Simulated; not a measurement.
Method: DFT PBE, scalar-relativistic, plane waves, PAW. Settings: cutoff 420 eV, Γ-centred meshes spaced at most about 0.3 Å⁻¹, and about 0.25 Å⁻¹ or finer for metals (2π included), Gaussian smearing. No spin polarisation in the final relaxations.

These are static total energies at zero pressure.

Compare these two cells of Be₂B₃, each relaxed at this level.

1.

Space group P6/mmm (No. 191). a = 3.720 Å, b = 3.720 Å, c = 3.263 Å, α = 90.00°, β = 90.00°, γ = 120.00°
```
atom  site  symmetry       x       y       z
  Be    2d      -6m2  0.3333  0.6667  0.5000
   B    3f       mmm  0.5000  0.0000  0.0000
```

2.

Space group P-4m2 (No. 115). a = 2.938 Å, b = 2.938 Å, c = 4.328 Å, α = 90.00°, β = 90.00°, γ = 90.00°
```tsv
atom	site	symmetry	x	y	z
Be	2g	2mm.	0.5000	0.0000	0.3215
B	1a	-4m2	0.0000	0.0000	0.0000
B	2g	2mm.	0.5000	0.0000	0.7893
```

**Question.** Which would you expect to be lower, and how large is the difference?

**Answer.** Cell 2 is lower, by 53 meV/atom. Cell 1 has space group P6/mmm (No. 191), 7.8 Å³/atom and no gap on its mesh; cell 2 has space group P-4m2 (No. 115), 7.5 Å³/atom and no gap. Counting B atoms around Be (those within 1.25 times the shortest such distance or 1.15 times the sum of covalent radii, 1.27 where that leaves under three), cell 1 has Be 6 and cell 2 has Be 8. Cell 1 and cell 2 both hold B–B nets. The denser one is the lower, and pressure would at first widen the difference. Even the lower one lies +0.31 eV/atom against the reference forms of the elements (uncorrected), so neither is stable at this level. In cell 1, Be has 6 B at 1.95 Å and 3 Be at 2.15 Å; around B lie 4 B at 1.86 Å and 4 Be at 1.95 Å. In cell 2, around Be lie 7 B at 2.02–2.13 Å, 1 B at 2.30 Å and 4 Be at 2.59 Å; B on a site of symmetry -4m2 has 4 B at 1.73 Å and 4 Be at 2.02 Å; B on a site of symmetry 2mm is surrounded by 2 B at 1.73 Å, 5 Be at 2.02–2.13 Å and 1 Be at 2.30 Å. Both come from invented guesses.

A magnetic state wasn't ruled out in cells without spin, among them P6/mmm, P-4m2. Cells relaxed within their symmetry can be saddle points.

Time and hardware: of two of the runs behind this (PBE cell relaxation; inputs of 5 atoms), the shorter took 31 s of wall time and the longer 96 s, on one thread of Arm Neoverse N1. Launch command: `dft run input.yaml --threads 1 --pin off --max-ram 2560MiB --backend cpu --events-out ev --progress --plain --runs-dir out`. The hosts were shared, so the times are rough. The program was a development build.
